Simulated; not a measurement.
A plane-wave DFT run (scalar-relativistic PAW potentials unless the input names others): input and command.

```yaml
crystal:
  lattice:
    - [4.2293669363, 0.0, 0.0]
    - [-2.1146834681, 3.6627392087, 0.0]
    - [0.0, 0.0, 32.0]
  atoms:
    - { symbol: Sn, position: [0.0, 0.0, 0.5] }
    - { symbol: Cl, position: [0.3333333333, 0.6666666667, 0.5474530904] }
    - { symbol: Cl, position: [0.6666666667, 0.3333333333, 0.4525469096] }
  periodic: [true, true, false]
basis:
  ecutwfc: 500
kpoints:
  mp_grid: { grid: [9, 9, 1] }
hamiltonian:
  xc: r2scan
scf:
  max_iter: 50
output:
  forces: true
  eigenvalues: true
  stress: true
```

```bash
dft run input.yaml --threads 1 --pin off --max-ram 3072MiB --backend cpu --events-out ev --progress --plain --runs-dir out
```

Problem. What is wrong with this input?

Solution. The program refuses it, because of no occupation method (scf.occupations: {"method": "gaussian", "width": 0.02} → not typed). With the sound run's settings it is accepted.

Abridged log:
```
Error: YAML parse error: `scf.occupations.method` is required: fixed only where the cell keeps a band gap throughout the run, explicit beside scf.occupations.values (under evaluate: without them), else a smearing such as fermi_dirac (scf.occupations.width is optional; its entry in the input reference gives the default)
```